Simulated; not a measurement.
**Th: reading a single point**

```
Th
1.0
     7.21482   -1.34126    0.49198
    -0.93612    4.65892   -4.77009
     0.14181    2.05737    6.06314
Th
8
Direct
  0.15118 0.23806 0.58368
  0.83722 0.89404 0.86277
  0.74353 0.34023 0.73181
  0.34465 0.86177 0.13840
  0.40963 0.82359 0.61839
  0.38836 0.31336 0.04931
  0.76602 0.78241 0.30892
  0.01211 0.44420 0.26792
```

Single point with r2SCAN, no spin polarisation. Cutoff 500 eV, PAW datasets, 3×3×3 (shifted by 0.5, 0, 0 steps) k mesh, fermi-dirac filling (width 0.1 eV).

**Contacts.** Th–Th at 3.24 Å: least valence density 0.24 e/Å³ and ELF 0.17 there. These are pseudo-fields; inside the PAW spheres they differ from the all-electron ones.
**Stress.** The pressure is 2.7 GPa (compression positive), so with the atoms held at these fractions the cell would first expand; the forces are large, so a full relaxation may end otherwise. The principal stresses 1.3, 3.1, 3.8 GPa differ, so its shape would change too.
**At the Fermi level.** It is a metal, with about 12 states/eV a cell as the mean within 0.25 eV of the Fermi level, mostly Th d (63 %) and Th f (27 %).
**Forces.** The largest is on Th1: 1.22 eV/Å, components (1.18, 0.06, 0.29). It makes 137° with the line to a nearest neighbour, Th7 at 3.25 Å, pointing away from it.

Origin: a disordered cell, so it need not be a known compound. Caveats: many states at the Fermi level without spin polarisation, so a magnetic state may lie lower; the k mesh is coarse if the cell is a metal.

Run time, from a saved density: 4.6 min on 1 thread of Arm Neoverse N1, with other jobs on the host, peak memory 1 GiB. The time holds forces, stress, Bader, DOS, ELF.
